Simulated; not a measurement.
These are results of DFT PBE, scalar-relativistic, plane waves, PAW, not measurements. All cells share a 420 eV cutoff and Γ-centred k meshes spaced at most about 0.3 Å⁻¹ (about 0.25 or finer for metals, 2π included). Spin is collinear in cells that carry moments; the others ran without spin or lost their moments.

Each guess is relaxed in cell and atoms at zero pressure, on a coarse mesh first where it starts far from rest and then on a converged one. The steps can't lower the symmetry of the start, but it can rise. Energies are static (0 K, no zero-point motion).

Two unrelaxed guesses for WBrF₃:

Guess 1.

```xyz
5
Lattice="4.2633 0.0000 0.0000 0.0000 4.2633 0.0000 0.0000 0.0000 4.2633" Properties=species:S:1:pos:R:3 pbc="T T T"
W     2.1317    2.1317    2.1317
Br    0.0000    0.0000    0.0000
F     0.0000    2.1317    2.1317
F     2.1317    2.1317    0.0000
F     2.1317    0.0000    2.1317
```

Guess 2.

```xyz
5
Lattice="4.7924 0.0000 0.0000 0.0000 4.7924 0.0000 0.0000 0.0000 4.7924" Properties=species:S:1:pos:R:3 pbc="T T T"
W     2.3962    2.3962    2.3962
Br    0.0000    0.0000    0.0000
F     0.0000    2.3962    2.3962
F     2.3962    0.0000    2.3962
F     2.3962    2.3962    0.0000
```

Problem. Do they relax into the same structure? If not, which is lower?

Solution. No. Guess 1 ends lower, by 19 meV/atom. Guess 1: Pm-3m at 15.5 Å³/atom → Pm-3m (cubic perovskite type) at 14.5 Å³/atom; Guess 2: Pm-3m at 22.0 Å³/atom → Pm-3m (cubic perovskite type) at 14.0 Å³/atom. Counting Br or F atoms around W (for each partner element, those within 1.25 times its shortest distance or 1.15 times the sum of covalent radii, where it is the nearest in units of that sum or under 1.3; a plus sign parts groups by distance over the sum of covalent radii), the end of guess 1 and the end of guess 2 both have W 6+8. End of guess 1. Conventional cell: a = 4.167 Å. W is surrounded by 6 F at 2.08 Å and 8 Br at 3.61 Å; Br has 12 F at 2.95 Å (long against covalent radii, as for large ions); F has 2 W at 2.08 Å, 4 Br at 2.95 Å and 8 F at 2.95 Å. End of guess 2. Conventional cell: a = 4.117 Å. Around W lie 6 F at 2.06 Å and 8 Br at 3.57 Å; Br is surrounded by 12 F at 2.91 Å (long against covalent radii, as for large ions); F has 2 W at 2.06 Å, 4 Br at 2.91 Å and 8 F at 2.91 Å.

Ends held by symmetry can be saddle points. For metals, differences of a few meV/atom aren't resolved. Spin–orbit coupling, which can matter for W, is left out. A magnetic state wasn't ruled out in cells without spin, among them Pm-3m at 14.0 Å³/atom. Another magnetic order may lie lower.
